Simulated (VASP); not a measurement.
# Ni (P6_3/mmc) in VASP: a series of runs

One crystal, Ni, is run at these levels: PBE, RPBE; tasks: single point.

Program: VASP 6.6.1. These are calculated values, not measurements. Logs are shortened: lines on timing, memory, paths and dates and some standing lists are left out, and cuts for length are marked.

## Step 1: The crystal as given

Symmetry: P6_3/mmc, No. 194, hexagonal system. The conventional cell has a = 2.558 Å, b = 2.558 Å, c = 4.005 Å, α = 90.00°, β = 90.00°, γ = 120.00°. Ni (site symmetry -6m2) is surrounded by 12 Ni at 2.49 to 2.56 Å.

The cell was built by a generator and needn't be a form met in nature.

## Step 2: Single point, PBE

File INCAR:

```
SYSTEM = Ni
PREC = Accurate
ENCUT = 520
EDIFF = 1E-6
ISMEAR = -1
SIGMA = 0.1
LREAL = .FALSE.
LASPH = .TRUE.
NELM = 80
ALGO = Normal
ISIF = 2
LWAVE = .FALSE.
LCHARG = .FALSE.
GGA = PE
NBANDS = 17
```

File KPOINTS:

```
Automatic mesh
0
G
  8 8 5
  0 0 0
```

File POSCAR:

```
Ni
1.0
    1.2790130000      2.2153140000      0.0000000000
   -1.2790130000      2.2153140000      0.0000000000
    0.0000000000      0.0000000000      4.0054760000
Ni
2
Direct
    0.3333300000      0.3333400000      0.2500000000
    0.6666600000      0.6666700000      0.7500000000
```

Potentials or basis: VASP PAW PBE potentials, release 64 (Ni).

The run is started by

```sh
cat potpaw_PBE.64/Ni/POTCAR > POTCAR
mpirun -np 1 vasp_std > vasp.out
```

OUTCAR:

```text
SYSTEM = Ni
   PREC = Accurate
   ENCUT = 520
   EDIFF = 1E-6
   ISMEAR = -1
   LREAL = .FALSE.
   LASPH = .TRUE.
   NELM = 80
   ISIF = 2
   GGA = PE

 ion  position               nearest neighbor table
   1  0.333  0.333  0.250-   2 2.49   2 2.49   2 2.49   2 2.49   2 2.49   2 2.49
   2  0.667  0.667  0.750-   1 2.49   1 2.49   1 2.49   1 2.49   1 2.49   1 2.49

  LATTYP: Found a hexagonal cell.
 ALAT       =     2.5580247014
 C/A-ratio  =     1.5658472719

  Lattice vectors:

 A1 = (   1.2790130000,  -2.2153140000,   0.0000000000)
 A2 = (   1.2790130000,   2.2153140000,   0.0000000000)
 A3 = (   0.0000000000,   0.0000000000,   4.0054760000)

Analysis of symmetry for initial positions (statically):
=====================================================================
 Subroutine PRICEL returns:
 Original cell was already a primitive cell.

 Routine SETGRP: Setting up the symmetry group for a
 hexagonal supercell.

 Subroutine GETGRP returns: Found  8 space group operations
 (whereof  2 operations were pure point group operations)
 out of a pool of 24 trial point group operations.

The static configuration has the point symmetry C_2 .
 The point group associated with its full space group is D_2h.

Analysis of symmetry for dynamics (positions and initial velocities):
=====================================================================
 Subroutine PRICEL returns:
 Original cell was already a primitive cell.

 Routine SETGRP: Setting up the symmetry group for a
 hexagonal supercell.

 Subroutine GETGRP returns: Found  8 space group operations
 (whereof  2 operations were pure point group operations)
 out of a pool of 24 trial point group operations.

The dynamic configuration has the point symmetry C_2 .
 The point group associated with its full space group is D_2h.

 Subroutine INISYM returns: Found  8 space group operations
 (whereof  2 operations are pure point group operations),
 and found     1 'primitive' translations

----------------------------------------------------------------------------------------

                                     Primitive cell

  volume of cell :      22.6984

  direct lattice vectors                    reciprocal lattice vectors
     1.279013000  2.215314000  0.000000000     0.390926441  0.225701639  0.000000000
    -1.279013000  2.215314000  0.000000000    -0.390926441  0.225701639  0.000000000
     0.000000000  0.000000000  4.005476000     0.000000000  0.000000000  0.249658218

  length of vectors
     2.558024701  2.558024701  4.005476000     0.451403048  0.451403048  0.249658218

  position of ions in fractional coordinates (direct lattice)
     0.333330000  0.333340000  0.250000000
     0.666660000  0.666670000  0.750000000

  ion indices of the primitive-cell ions
   primitive index   ion index
                 1           1
                 2           2

----------------------------------------------------------------------------------------

 KPOINTS: Automatic mesh

Automatic generation of k-mesh.
 Grid dimensions read from file:
 generate k-points for:    8    8    5

 Generating k-lattice:

  Cartesian coordinates                     Fractional coordinates (reciprocal lattice)
     0.048865805  0.028212705  0.000000000     0.125000000 -0.000000000  0.000000000
    -0.048865805  0.028212705  0.000000000    -0.000000000  0.125000000  0.000000000
     0.000000000  0.000000000  0.049931644     0.000000000  0.000000000  0.200000000

  Length of vectors
     0.056425381  0.056425381  0.049931644

  Shift w.r.t. Gamma in fractional coordinates (k-lattice)
     0.000000000  0.000000000  0.000000000

 Subroutine IBZKPT returns following result:
 ===========================================

 Found     63 irreducible k-points:

 Following reciprocal coordinates:
            Coordinates               Weight
  0.000000  0.000000  0.000000      1.000000
  0.125000  0.000000  0.000000      4.000000
  0.125000  0.125000  0.000000      2.000000
  0.250000  0.000000  0.000000      4.000000
  0.250000  0.250000  0.000000      2.000000
  0.375000  0.000000  0.000000      4.000000
[... 16 lines left out ...]
  0.125000  0.000000  0.200000      8.000000
  0.125000  0.125000  0.200000      4.000000
 [... further k-points ...]
   k-points           NKPTS =     63   k-points in BZ     NKDIM =     63   number of bands    NBANDS=     17
   number of dos      NEDOS =    301   number of ions     NIONS =      2
   total plane-waves  NPLWV =  12000
   dimension x,y,z NGX =    20 NGY =   20 NGZ =   30
   dimension x,y,z NGXF=    40 NGYF=   40 NGZF=   60
   ions per type =               2
   NGX,Y,Z   is equivalent  to a cutoff of  13.00, 13.00, 12.45 a.u.
   NGXF,Y,Z  is equivalent  to a cutoff of  26.00, 26.00, 24.90 a.u.
 SYSTEM =  Ni
   PREC   = accura    normal or accurate (medium, high low for compatibility)
   ISTART =      0    job   : 0-new  1-cont  2-samecut
   ICHARG =      2    charge: 1-file 2-atom 10-const
   ISPIN  =      1    spin polarized calculation?
   LNONCOLLINEAR =      F non collinear calculations
   LSORBIT =      F    spin-orbit coupling
   LASPH  =      T    aspherical Exc in radial PAW
   ENCUT  =  520.0 eV  38.22 Ry    6.18 a.u.   4.76  4.76  7.45*2*pi/ulx,y,z
   NELM   =     80;   NELMIN=  2; NELMDL= -5     # of ELM steps
   EDIFF  = 0.1E-05   stopping-criterion for ELM
   LREAL  =      F    real-space projection
   EDIFFG = 0.1E-04   stopping-criterion for IOM
   NSW    =      0    number of steps for IOM
   IBRION =     -1    ionic relax: 0-MD 1-quasi-New 2-CG
   NFREE  =      0    steps in history (QN), initial steepest desc. (CG)
   ISIF   =      2    stress and relaxation
   ISYM   =      2    0-nonsym 1-usesym 2-fastsym
   POTIM  = 0.5000    time-step for ionic-motion
   TEBEG  =    0.0;   TEEND  =   0.0 temperature during run
   PSTRESS=    0.0 pullay stress
   NELECT =      20.0000    total number of electrons
   NUPDOWN=      -1.0000    fix difference up-down
   EMIN   =  10.00;   EMAX   =-10.00  energy-range for DOS
   EFERMI =   0.00;   METHOD = LEGACY
   ISMEAR =    -1;   SIGMA  =   0.10  broadening in eV -4-tet -1-fermi 0-gaus
   EFERMI_NEDOS =   21; number of points for ismear=-14 and -15
   IALGO  =     38    algorithm
   IMIX   =      4    mixing-type and parameters
     AMIX     =   0.40;   BMIX     =  1.00
     AMIX_MAG =   1.60;   BMIX_MAG =  1.00
  volume/ion in A,a.u.               =      11.35        76.59
  Fermi-wavevector in a.u.,A,eV,Ry     =   1.569471  2.965871 33.514416  2.463240
  Thomas-Fermi vector in A             =   2.671349
   LORBIT       =      0    0 simple, 1 ext, 2 COOP (PROOUT), +10 PAW based schemes
   GGA     = PE    functional components
   LHFCALC =     F    Hartree Fock is set to
   AEXX    =    0.0000 exact exchange contribution
   IVDW    =     0    specifies the selected vdW correction
   LEPSILON=     F    determine dielectric tensor
   LRPA    =     F    only Hartree local field effects (RPA)
 non-spin polarized calculation
  energy-cutoff  :      520.00
  volume of cell :       22.70
 maximum number of plane-waves:       633
   NGX =  9   NGY =  9   NGZ = 15

 number of electron      19.9999995 magnetization

 Free energy of the ion-electron system (eV)
  ---------------------------------------------------
  ext. energy  EPLUGINS =         0.00000000
  ---------------------------------------------------
  free energy    TOTEN  =       -10.84215358 eV

  energy without entropy =      -10.63634710  energy(sigma->0) =      -10.73925034

 E-fermi :   8.6442     XC(G=0): -13.0040

 val. band max:        8.6317157621   @ k =  -0.1250   0.3750   0.2000
 cond. band min:       8.6473063821   @ k =   0.5000   0.2500   0.2000
 fundamental gap:      0.0155906200
 Fermi energy:         8.6441519296

 k-point     1 :       0.0000    0.0000    0.0000
  band No.  band energies     occupation
      1       0.0546      2.00000
      2       4.4875      2.00000
      3       6.9436      2.00000
      4       6.9436      2.00000
      5       7.0418      2.00000
      6       7.2479      2.00000
[... 9 lines left out ...]
     16      31.5729      0.00000
     17      33.2133      0.00000

 k-point     2 :       0.1250    0.0000    0.0000
  band No.  band energies     occupation
      1       0.5609      2.00000
      2       4.7655      2.00000
      3       6.6229      2.00000
      4       7.0222      2.00000
      5       7.1392      2.00000
      6       7.1534      2.00000
[... 9 lines left out ...]
     16      29.8841      0.00000
     17      33.4709      0.00000

 k-point     3 :       0.1250    0.1250    0.0000
  band No.  band energies     occupation
      1       0.5609      2.00000
      2       4.7655      2.00000
      3       6.6229      2.00000
      4       7.0222      2.00000
      5       7.1392      2.00000
      6       7.1534      2.00000
[... 9 lines left out ...]
     16      29.8841      0.00000
     17      33.4709      0.00000

 k-point     4 :       0.2500    0.0000    0.0000
  band No.  band energies     occupation
      1       1.9787      2.00000
      2       5.2508      2.00000
      3       6.0515      2.00000
      4       6.2725      2.00000
      5       7.0050      2.00000
      6       7.0134      2.00000
[... 9 lines left out ...]
     16      28.3385      0.00000
     17      28.3731      0.00000

 k-point     5 :       0.2500    0.2500    0.0000
  band No.  band energies     occupation
      1       1.9787      2.00000
      2       5.2508      2.00000
      3       6.0515      2.00000
      4       6.2725      2.00000
      5       7.0050      2.00000
      6       7.0134      2.00000
[... 9 lines left out ...]
     16      28.3385      0.00000
     17      28.3731      0.00000

 k-point     6 :       0.3750    0.0000    0.0000
  band No.  band energies     occupation
      1       3.8049      2.00000
      2       5.1936      2.00000
      3       5.4497      2.00000
      4       6.2975      2.00000
      5       6.7817      2.00000
      6       7.0944      2.00000
[... 9 lines left out ...]
     16      23.9466      0.00000
     17      24.7303      0.00000

 k-point     7 :       0.3750    0.3750    0.0000
  band No.  band energies     occupation
      1       3.8049      2.00000
      2       5.1936      2.00000
      3       5.4497      2.00000
      4       6.2975      2.00000
      5       6.7817      2.00000
      6       7.0944      2.00000
[... 9 lines left out ...]
     16      23.9466      0.00000
     17      24.7303      0.00000

 k-point     8 :       0.5000    0.0000    0.0000
  band No.  band energies     occupation
      1       4.6966      2.00000
      2       4.9922      2.00000
      3       5.2524      2.00000
      4       6.5408      2.00000
      5       6.6928      2.00000
      6       7.0236      2.00000
[... 9 lines left out ...]
     16      22.0460      0.00000
     17      22.5626      0.00000
[... 203 lines left out ...]
      1       4.7227      2.00000
      2       5.4276      2.00000
      3       5.6340      2.00000
      4       5.7018      2.00000
      5       6.5869      2.00000
      6       6.9861      2.00000
[... 9 lines left out ...]
     16      24.7844      0.00000
     17      25.2960      0.00000

 k-point    20 :      -0.3750    0.2500    0.0000
  band No.  band energies     occupation
      1       5.3111      2.00000
      2       5.3533      2.00000
      3       5.5089      2.00000
      4       5.8812      2.00000
      5       6.6132      2.00000
      6       6.7961      2.00000
[... 9 lines left out ...]
     16      21.8634      0.00000
     17      23.0846      0.00000

 k-point    21 :       0.3750   -0.3750    0.0000
  band No.  band energies     occupation
      1       5.3111      2.00000
      2       5.3533      2.00000
      3       5.5089      2.00000
      4       5.8812      2.00000
      5       6.6132      2.00000
      6       6.7961      2.00000
[... 9 lines left out ...]
     16      21.8633      0.00000
     17      23.0846      0.00000

 k-point    22 :       0.0000    0.0000    0.2000
  band No.  band energies     occupation
      1       0.4551      2.00000
      2       4.2710      2.00000
      3       6.8378      2.00000
      4       6.8378      2.00000
      5       6.9402      2.00000
      6       7.1367      2.00000
[... 9 lines left out ...]
     16      31.9641      0.00000
     17      31.9641      0.00000

 k-point    23 :       0.1250    0.0000    0.2000
  band No.  band energies     occupation
      1       0.9505      2.00000
      2       4.6018      2.00000
      3       6.6137      2.00000
      4       6.6378      2.00000
      5       6.9525      2.00000
      6       6.9839      2.00000
[... 9 lines left out ...]
     16      29.7851      0.00000
     17      31.5650      0.00000

 k-point    24 :       0.1250    0.1250    0.2000
  band No.  band energies     occupation
      1       0.9505      2.00000
      2       4.6019      2.00000
      3       6.6137      2.00000
      4       6.6378      2.00000
      5       6.9525      2.00000
      6       6.9839      2.00000
[... 9 lines left out ...]
     16      29.7851      0.00000
     17      31.5650      0.00000

 [... further k-points ...]

------------------------ aborting loop because EDIFF is reached ----------------------------------------

  FORCE on cell =-STRESS in cart. coord.  units (eV):
  Direction    XX          YY          ZZ          XY          YZ          ZX
  --------------------------------------------------------------------------------------
  -------------------------------------------------------------------------------------
  Total       -1.2868323     -1.2867464     -0.2636197     -0.0000000      0.0000000      0.0000000
  in kB      -90.8318503    -90.8257857    -18.6077558     -0.0000000      0.0000000      0.0000000
  external PRESSURE =     -66.7551306 kB  Pullay stress =       0.0000000 kB

 VOLUME and BASIS-vectors are now :
 -----------------------------------------------------------------------------
  energy-cutoff  :      520.00
  volume of cell :       22.70
      direct lattice vectors                 reciprocal lattice vectors
     1.279013000  2.215314000  0.000000000     0.390926441  0.225701639  0.000000000
    -1.279013000  2.215314000  0.000000000    -0.390926441  0.225701639  0.000000000
     0.000000000  0.000000000  4.005476000     0.000000000  0.000000000  0.249658218

 POSITION                                       TOTAL-FORCE (eV/Angst)
 -----------------------------------------------------------------------------------
     -0.00001      1.47688      1.00137         0.000000     -0.000029     -0.000000
     -0.00001      2.95374      3.00411         0.000000      0.000029      0.000000
 -----------------------------------------------------------------------------------
    total drift:                               -0.000000      0.000000     -0.000000

  FREE ENERGIE OF THE ION-ELECTRON SYSTEM (eV)
  ---------------------------------------------------
  free  energy   TOTEN  =       -10.8421535813 eV

  energy  without entropy=      -10.6363471017  energy(sigma->0) =      -10.73925034
```

Wall time 17 s (1 thread of AMD EPYC 7R13 (Zen 3), shared host); peak memory 0.11 GiB.

Results:

* Free energy: -10.8422 eV
* Pressure: -6.7 GPa
* Band gap on the k mesh: none (metal or under the smearing width)

Stress tensor (GPa, compression positive):
```
-9.08  0.00  0.00
 0.00 -9.08  0.00
 0.00  0.00 -1.86
```

Levels at points of the mesh, in eV from the Fermi level:
```tsv
k point	band 7	band 8	band 9	band 10	band 11	band 12	band 13	band 14
(0.00, 0.00, 0.00)	-1.40	-1.23	-1.23	-0.18	-0.18	0.33	6.34	21.72
(0.50, 0.00, 0.00)	-1.32	-0.13	0.02	0.06	1.41	3.08	9.51	10.10
(0.50, 0.50, 0.00)	-1.32	-0.13	0.02	0.06	1.41	3.08	9.51	10.10
```

Caveat: the run has no spin polarisation. Spin polarisation is off, so any magnetic state and its effect on volume and gap are missing.

## Step 3: Single point, PBE

File INCAR:

```
SYSTEM = Ni
PREC = Accurate ; ENCUT = 520
EDIFF = 1E-6 ; ISMEAR = -1
SIGMA = 0.1 ; LREAL = .False.
LASPH = .True. ; NELM = 100
ALGO = Normal ; ISIF = 2
LWAVE = .False. ; LCHARG = .False.
GGA = PE ; NBANDS = 17
```

File KPOINTS:

```
Automatic mesh
0
Gamma
  8 8 5
  0 0 0
```

POSCAR is that of step 2.

Potentials or basis: VASP PAW PBE potentials, release 64 (Ni).

The run is started by

```sh
cat potpaw_PBE.64/Ni/POTCAR > POTCAR
mpirun -np 1 vasp_std > vasp.out
```

Wall time 20 s (1 thread of AMD EPYC 7R13 (Zen 3), shared host); peak memory 0.11 GiB.

Results (log left out):

| Quantity | Value |
| --- | --- |
| Free energy | -10.8422 eV |
| Pressure | -6.7 GPa |
| Band gap on the k mesh | none (metal or under the smearing width) |

Stress tensor (GPa, compression positive):
```
-9.08  0.00  0.00
 0.00 -9.08  0.00
 0.00  0.00 -1.86
```

Levels at points of the mesh, in eV from the Fermi level:
| k point | band 8 | band 9 | band 10 | band 11 | band 12 | band 13 |
| --- | --- | --- | --- | --- | --- | --- |
| (0.00, 0.00, 0.00) | -1.23 | -1.23 | -0.18 | -0.18 | 0.33 | 6.34 |
| (0.50, 0.00, 0.00) | -0.13 | 0.02 | 0.06 | 1.41 | 3.08 | 9.51 |
| (0.50, 0.50, 0.00) | -0.13 | 0.02 | 0.06 | 1.41 | 3.08 | 9.51 |

Caveat: the run has no spin polarisation. Spin polarisation is off, so any magnetic state and its effect on volume and gap are missing.

(Continued in part 2 of 2.)
